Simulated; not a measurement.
Computed with DFT PBE, scalar-relativistic, plane waves, PAW. All cells share a 420 eV cutoff and Γ-centred k meshes spaced at most about 0.3 Å⁻¹ (about 0.25 or finer for metals, 2π included). No spin polarisation.

Each guess is relaxed in cell and atoms at zero pressure, on a coarse mesh first where it starts far from rest and then on a converged one. The steps can't lower the symmetry of the start, but it can rise. Energies are static (0 K, no zero-point motion).

Two unrelaxed guesses for LuF₄:

Guess 1.

```
CELL_PARAMETERS angstrom
-2.57534 2.57534 2.57534
2.57534 -2.57534 2.57534
2.57534 2.57534 -2.57534
ATOMIC_POSITIONS crystal
Lu 0.00000 0.00000 0.00000
F 0.00000 0.00000 0.50000
F 0.00000 0.50000 0.00000
F 0.50000 0.00000 0.00000
F 0.50000 0.50000 0.50000
```

Guess 2.

```
CELL_PARAMETERS angstrom
0.00000 3.59801 3.59801
3.59801 0.00000 3.59801
3.59801 3.59801 0.00000
ATOMIC_POSITIONS crystal
Lu 0.00000 0.00000 0.00000
F 0.64000 0.12000 0.12000
F 0.12000 0.12000 0.12000
F 0.12000 0.64000 0.12000
F 0.12000 0.12000 0.64000
```

Question: Which guess leads to the lower structure, and by how much?

Answer: Guess 1 ends lower, by 0.41 eV/atom. Guess 1: Im-3m at 13.7 Å³/atom → Im-3m at 13.8 Å³/atom; Guess 2: F-43m at 18.6 Å³/atom → F-43m at 46.4 Å³/atom. Counting F atoms around Lu (those within 1.25 times the shortest such distance or 1.15 times the sum of covalent radii), the end of guess 1 has Lu 8 and the end of guess 2 has Lu 4. End of guess 1. Conventional cell: a = 5.169 Å. Lu has 8 F at 2.24 Å; F is surrounded by 2 Lu at 2.24 Å and 6 F at 2.58 Å. End of guess 2. Conventional cell: a = 9.753 Å. Lu has 4 F at 2.01 Å; F is surrounded by 1 Lu at 2.01 Å.

Ends held by symmetry can be saddle points. No dispersion correction is applied, so the spacing and binding between layers, chains or molecules are poorly described (F-43m), and this can change margins and order among such cells. In Im-3m, F-43m an odd number of electrons in the primitive cell allows no gap without spin; a larger cell or a magnetic state could open one. A magnetic state wasn't ruled out in cells without spin, among them Im-3m, F-43m.
